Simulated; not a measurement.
A crystal relaxed with r2SCAN in a plane-wave code has space group P-4m2 (No. 115) and a = 3.513 Å, c = 10.235 Å.

| atom | site | x | y | z |
| --- | --- | --- | --- | --- |
| B | 2e | 0.0000 | 0.0000 | 0.7705 |
| As | 2g | 0.0000 | 0.5000 | 0.8853 |
| B | 1b | 0.5000 | 0.5000 | 0.0000 |
| As | 2g | 0.0000 | 0.5000 | 0.3434 |
| Xx | 1c | 0.5000 | 0.5000 | 0.5000 |

The r2SCAN gap is indirect, 0.81 eV (Γ to Z), below the direct gap of 0.88 eV at Γ. The lowest empty level at M–Γ (0.15 of the way from M) lies only 22 meV higher, so the place of the conduction bottom isn't settled. With HSE06 the valence top lies at Γ and the conduction bottom at M–Γ (0.15 of the way from M), 1.22 eV higher; the smallest vertical gap, at Γ, is 1.33 eV. PBE0 gives an indirect gap of 1.89 eV, from Γ to M–Γ (0.15 of the way from M); the least direct gap is 2.03 eV at Γ. Meshes: r2SCAN 8×8×4, HSE06 4×4×2, PBE0 4×4×2. r2SCAN's ε∞ is 9.8 along x and y, 10.0 along z.

**Question.** Which element is Xx?
A. Tl
B. Al
C. In
D. Ga

**Answer.** B. Xx is Al: an ordered 8-atom cell of AlB₃As₄ on the zincblende lattice (P-4m2). B is surrounded by 4 As at 2.11 Å; As is surrounded by 4 B at 2.11 Å; As is surrounded by 2 B at 2.11 Å and 2 Al at 2.38 Å; Al is surrounded by 4 As at 2.38 Å.

All values are calculated for a non-magnetic cell, which may be hypothetical.

Spin-orbit coupling is left out.

Where an edge lies off the special points, it is a point of the mesh or the k point where a search put PBE's edge or least direct gap, reused for the other functionals, whose own edges may lie a little apart.

The meshes of the hybrids are coarse, so their gaps aren't converged to the digits shown.

Run times: 7 timed runs behind this (inputs of 8 atoms) needed 9.7 s to 1.9 min of wall time each (median 27 s), on 4 threads of Arm Neoverse V2. Of these: PBE band structure, 9.7 s; r2SCAN single point, 14 s; r2SCAN relaxation, 19 s; PBE relaxation, 27 s; HSE06 single point, 54 s; PBE0 single point, 57 s. Each time covers all that its run computed. The hosts were shared, so the times are rough. The program was a development build.
